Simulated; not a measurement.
## Where the states of CrSe lie

```
CELL_PARAMETERS angstrom
0.00000 2.90390 2.90390
2.90390 0.00000 2.90390
2.90390 2.90390 0.00000
ATOMIC_POSITIONS crystal
Cr 0.00000 0.00000 0.00000
Se 0.25000 0.25000 0.25000
```

The structure comes from a relaxation in the same program, started in the zincblende type, and has space group F-43m. Whether it is a known phase or the ground state wasn't checked.

The magnetic state is the one reached from the start moments; no search over orders was made, so it needn't be the ground state.

The calculation used DFT, PBE, all-electron LAPW, scalar-relativistic.

Numerical set-up: a Γ-centred 10×10×10 k mesh, Fermi–Dirac smearing of 0.08 eV, basis error target 0.25 meV/atom, spin-polarised from start moments Cr1 3 μB, ending with a cell moment of 4.00 μB.

States per eV and cell, averaged over 0.4 eV, from -5.4 to 4.0 eV, with energies (bin centres) from the Fermi level; empty bins are left out. The partial columns, the largest 4 alone, are projections on Löwdin-orthogonalised atomic shells (those that the program's projection atoms carry: the occupied ones and, for some elements, an empty d or f shell; other empty shells have no column), summed over atoms of an element and both spins. Weights on diffuse s and p shells depend on that basis and aren't pure angular character.

```tsv
E (eV)	spin-up	spin-down	Cr 3d	Se 4p	Cr 4s	Se 4s
-5.3	0.64	0.00	0.08	0.45	0.10	0.00
-4.9	1.63	0.28	0.25	1.33	0.28	0.02
-4.5	0.47	1.77	0.25	1.71	0.25	0.02
-4.1	1.25	0.44	0.41	1.18	0.08	0.01
-3.7	3.50	0.91	1.39	2.92	0.05	0.00
-3.3	0.00	1.87	0.23	1.59	0.02	0.00
-2.9	0.00	2.22	0.42	1.78	0.00	0.00
-1.7	3.56	0.00	3.45	0.04	0.02	0.01
-1.3	2.72	0.00	2.51	0.10	0.05	0.02
-0.9	1.07	0.00	0.87	0.12	0.01	0.03
-0.5	1.48	0.00	1.10	0.27	0.01	0.04
-0.1	1.53	0.00	0.99	0.44	0.01	0.03
0.3	1.19	0.00	0.68	0.43	0.02	0.02
0.7	0.59	0.73	0.93	0.24	0.02	0.02
1.1	0.29	0.89	0.94	0.16	0.01	0.00
1.5	0.06	2.31	2.15	0.07	0.04	0.00
1.9	0.02	3.00	2.77	0.07	0.04	0.01
2.3	0.06	1.37	1.18	0.09	0.05	0.05
2.7	0.10	2.52	2.05	0.29	0.10	0.07
3.1	0.27	1.21	0.92	0.22	0.15	0.05
3.5	0.56	0.46	0.33	0.15	0.22	0.04
3.9	0.61	0.29	0.14	0.12	0.26	0.04
```

Task: Which of the resolved shells contributes most within 0.3 eV of the Fermi level?

Result: Cr 3d, with 63 % of all states there; Se 4p follows with 30 %.

Task: Where is the centre of the filled Cr 3d states between -14 eV and the top of the filled states?

Result: -2.07 eV from the Fermi level.

Cost: the run behind this (2 atoms in its input) took 1.9 min (wall time) on one thread of Arm Neoverse V1. Launch command: `dft run input.yaml --threads 1 --pin off --max-ram 3072MiB --backend cpu --events-out ev --progress --plain --runs-dir out`. The host was shared with other jobs. The program was a development build.
